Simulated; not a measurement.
Problem. Write an input for a single-point calculation of ZrOs with PBE (scalar-relativistic), a cutoff of 420 eV (density cutoff 4 times that), a Γ-centred 6×6×6 mesh and Gaussian smearing of 0.05 eV, without spin polarisation. Forces, stress and eigenvalues are wanted. The structure:
```
Zr Os
1.0
     3.2738433613    0.0000000000    0.0000000000
     0.0000000000    3.2738433613    0.0000000000
     0.0000000000    0.0000000000    3.2738433613
Zr Os
1 1
Direct
  0.0000000000 0.0000000000 0.0000000000
  0.5000000000 0.5000000000 0.5000000000
```

Solution. 
```yaml
crystal:
  lattice:
    - [3.2738433613, 0.0, 0.0]
    - [0.0, 3.2738433613, 0.0]
    - [0.0, 0.0, 3.2738433613]
  atoms:
    - { symbol: Zr, position: [0.0, 0.0, 0.0] }
    - { symbol: Os, position: [0.5, 0.5, 0.5] }
basis:
  ecutwfc: 420
  ecutrho_ratio: 4
kpoints:
  mp_grid: { grid: [6, 6, 6] }
hamiltonian:
  xc: pbe
scf:
  occupations: { method: gaussian, width: 0.05 }
output:
  forces: true
  stress: true
  eigenvalues: true
```

Launched as:
```sh
dft run input.yaml --threads 2 --pin off --max-ram 2662MiB --backend cpu --events-out ev --progress --plain --runs-dir out
```

Run as written, it has 28 valence electrons, 691 plane waves at Γ, 48 symmetry operations and 20 irreducible k-points; it took 6 SCF iterations in all. It ran for 0.6 s on 2 threads of Arm Neoverse V1, with other jobs on the host, peak memory 0.29 GiB.

The start was a prototype's sites filled with these elements; the Crystallography Open Database holds the compound in this structure.
